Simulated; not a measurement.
## Energy, volume and coordination in Ga₃O₂

Method: DFT PBE, scalar-relativistic, plane waves, PAW. Settings: cutoff 420 eV, Γ-centred meshes spaced at most about 0.3 Å⁻¹, and about 0.25 Å⁻¹ or finer for metals (2π included), Gaussian smearing. No spin polarisation.

Temperature and zero-point effects are left out. Rows are sorted by volume; energies count from the lowest form computed. Coordination counts O atoms around Ga (those within 1.25 times the shortest such distance or 1.15 times the sum of covalent radii; the shortest distance is added where it is long for a bond; a slash parts the counts of unlike sites). The table shows 5 of 8 forms computed.

```
row    form    source  atoms       coordination  V (Å³/atom)  gap on mesh (eV)  ΔE (meV/atom)
  1   P-3m1  invented      5  Ga 3/6 from 3.1 Å         14.7                 0              ?
  2   P-3m1  invented      5  Ga 3/6 from 3.5 Å         14.9                 0              0
  3    R-3m  invented      5  Ga 1/6 from 2.6 Å         15.7                 0            630
  4    Fmm2  invented      5               Ga 2         16.2                 0             60
  5  P4/mmm  invented      5  Ga 4/4 from 2.6 Å         20.8                 0            472
```

The cell of row 1:

```
Ga O
1.0
     3.01131    0.00000    0.00000
    -1.50565    2.60787    0.00000
     0.00000    0.00000    9.37900
Ga O
3 2
Direct
  0.33333 0.66667 0.62921
  0.00000 0.00000 0.00000
  0.66667 0.33333 0.37079
  0.33333 0.66667 0.27142
  0.66667 0.33333 0.72858
```

**Question.** How far above the lowest form does the open row lie?

**Answer.** 114 meV/atom, which puts it above row 4 and below row 5. Counting O atoms around Ga, row 1 has Ga 3/6 from 3.1 Å and the lowest form (row 2) has Ga 3/6 from 3.5 Å.

An observed structure of this formula, if there is one, may be missing.

No dispersion correction is applied, so the spacing and binding between layers, chains or molecules are poorly described (P-3m1 at 14.9 Å³/atom, P-3m1 at 14.7 Å³/atom, P4/mmm), and this can change margins and order among such cells. In P-3m1 at 14.9 Å³/atom, Fmm2, P-3m1 at 14.7 Å³/atom, P4/mmm, R-3m an odd number of electrons in the primitive cell allows no gap without spin; a larger cell or a magnetic state could open one. Cells relaxed within their symmetry can be saddle points. Some structure types and database cells were kept out of the candidates from the start, so a known form may be missing.
